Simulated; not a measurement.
## A trial form of Ta3Si3N

Computed with DFT PBE, scalar-relativistic, plane waves, PAW. Cutoff 420 eV, Gaussian smearing, Γ-centred meshes. Cell and atoms relax first on a coarse mesh, the cell is then made exact in the group found at 0.06 to 0.08 Å, and last on a converged mesh; the steps can't lower the symmetry of their start. No spin polarisation.

This trial cell of Ta3Si3N was written down by chemical analogy (P-62m, No. 189). Its size is a guess.

```cif
data_structure
_symmetry_space_group_name_H-M 'P-62m'
_symmetry_Int_Tables_number 189
_cell_length_a 6.1000
_cell_length_b 6.1000
_cell_length_c 3.1300
_cell_angle_alpha 90.000
_cell_angle_beta 90.000
_cell_angle_gamma 120.000
_cell_volume 100.86
loop_
_atom_site_label
_atom_site_type_symbol
_atom_site_symmetry_multiplicity
_atom_site_Wyckoff_symbol
_atom_site_fract_x
_atom_site_fract_y
_atom_site_fract_z
_atom_site_occupancy
Ta1 Ta 3 f 0.28000 0.00000 0.00000 1
Si1 Si 3 g 0.00000 0.62000 0.50000 1
N1 N 1 b 0.00000 0.00000 0.50000 1
```

Energies over the elements count from the elements' standard structures at the same level (N₂ as a molecule), with no fitted energy shifts.

Q: What does it relax into?

A: The symmetry stays P-62m (No. 189). The volume per atom grows by 11.8 %, from 14.4 to 16.1 Å³. The shortest distance goes from 2.32 Å (Si–N and Ta–N) to 2.19 Å (Ta–N). The ratio c/a of the conventional cell changes by a factor of 0.79. Conventional cell: a = 6.858 Å, c = 2.769 Å. Ta has 2 N at 2.19 Å, 6 Si at 2.71–2.83 Å and 4 Ta at 2.77–2.93 Å; around Si lie 6 Ta at 2.71–2.83 Å, 2 Si at 2.77 Å and 1 N at 2.83 Å; around N lie 6 Ta at 2.19 Å, 2 N at 2.77 Å and 3 Si at 2.83 Å.

```cif
data_structure
_symmetry_space_group_name_H-M 'P-62m'
_symmetry_Int_Tables_number 189
_cell_length_a 6.8582
_cell_length_b 6.8582
_cell_length_c 2.7690
_cell_angle_alpha 90.000
_cell_angle_beta 90.000
_cell_angle_gamma 120.000
_cell_volume 112.79
loop_
_atom_site_label
_atom_site_type_symbol
_atom_site_symmetry_multiplicity
_atom_site_Wyckoff_symbol
_atom_site_fract_x
_atom_site_fract_y
_atom_site_fract_z
_atom_site_occupancy
Ta1 Ta 3 f 0.24685 0.00000 0.00000 1
Si1 Si 3 g 0.00000 0.58701 0.50000 1
N1 N 1 b 0.00000 0.00000 0.50000 1
```

Q: Give its energy and gap.

A: The energy over the elements is −0.20 eV/atom and the gap on the 6×6×12 mesh of the 7-atom cell is 0 eV (a metal).

The last run used Gaussian smearing of 0.10 eV. These runs have no spin–orbit coupling, which can matter for Ta. Symmetry constrained the relaxation, so the result can be a saddle point. Another cell of the same search, in R3m, lies 180 meV/atom lower, so this cell isn't the stable form at this level.

Wall time of the runs with 7 atoms in the input, where recorded: PBE single point (2 runs), 17 s each; PBE cell relaxation (3 runs), 20 s to 1.7 min each. They ran on one thread of Intel Xeon Platinum 8259CL (Skylake/Cascade Lake). Launch command: `dft run input.yaml --threads 1 --pin off --max-ram 2560MiB --backend cpu --events-out ev --progress --plain --runs-dir out`. This isn't a like-for-like benchmark. The hosts were shared with other jobs. The program was a development build.
